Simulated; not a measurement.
These are results of DFT PBE, scalar-relativistic, plane waves, PAW, not measurements. The screen uses 420 eV, coarse Γ-centred meshes (up to 0.6 Å⁻¹ on the start cell), Gaussian smearing of 0.2 eV, tolerances of 0.08 eV/Å and 0.8 GPa and 16 steps at most, with the symmetry of each start kept. No spin polarisation. Energies are free energies per atom, good to about 0.1 eV/atom between metallic cells, end volumes are rough, and groups of ends are read at 0.1 Å.

Two unrelaxed guesses for Ta5Br3:

A.

```xyz
8
Lattice="7.3821 0.0000 0.0000 -3.6910 6.3931 0.0000 0.0000 0.0000 4.1019" Properties=species:S:1:pos:R:3 pbc="T T T"
Ta    1.6928    0.0000    0.0000
Ta   -0.8464    1.4660    0.0000
Ta    2.8446    4.9270    0.0000
Ta    0.0000    4.2620    0.0000
Ta    3.6910    2.1310    0.0000
Br    4.7637    0.0000    2.0509
Br   -2.3818    4.1255    2.0509
Br    1.3092    2.2676    2.0509
```

B.

```xyz
8
Lattice="7.4926 0.0000 0.0000 -3.7463 6.4888 0.0000 0.0000 0.0000 4.5966" Properties=species:S:1:pos:R:3 pbc="T T T"
Ta    3.7463    2.1629    2.2983
Ta    0.0000    4.3258    2.2983
Ta   -1.1903    2.0617    2.2983
Ta    2.3806    0.0000    2.2983
Ta    2.5560    4.4271    2.2983
Br   -2.4878    4.3090    0.0000
Br    1.2585    2.1798    0.0000
Br    4.9756    0.0000    0.0000
```

**Question.** Does the order of the two change on relaxation?

**Answer.** As given, A is lower by 0.38 eV/atom. Relaxed, both fall into the same structure. A goes from P-62m at 24.2 Å³/atom to P-62m at 22.6 Å³/atom and gains 0.20 eV/atom. B goes from P-62m at 27.9 Å³/atom to P-62m at 22.6 Å³/atom and gains 0.57 eV/atom. The closest pair in A goes from Ta–Ta at 2.92 Å to Ta–Ta at 2.67 Å. The closest pair in B goes from Ta–Ta at 2.56 Å to Ta–Ta at 2.67 Å. At the end, in A: around Ta on a site of symmetry m2m lie 4 Ta at 2.67–2.68 Å and 4 Br at 2.96 Å; Ta on a site of symmetry -6 is surrounded by 3 Ta at 2.68 Å and 6 Br at 3.28 Å; around Br lie 4 Ta at 2.96 Å and 4 Ta at 3.28 Å. The lowest end among all the guesses of this search lies 1.34 eV/atom under the better of the two.

Spin–orbit coupling, which can matter for Ta, is left out.

Of two of the runs behind this (PBE cell relaxation; inputs of 8 atoms), the shorter needed 2.9 min of wall time and the longer 3 min, on one thread of AMD EPYC (Zen 3). Launch command: `dft run input.yaml --threads 1 --pin off --max-ram 2560MiB --backend cpu --events-out ev --progress --plain --runs-dir out`. The hosts were shared, so the times are rough. The program was a development build.
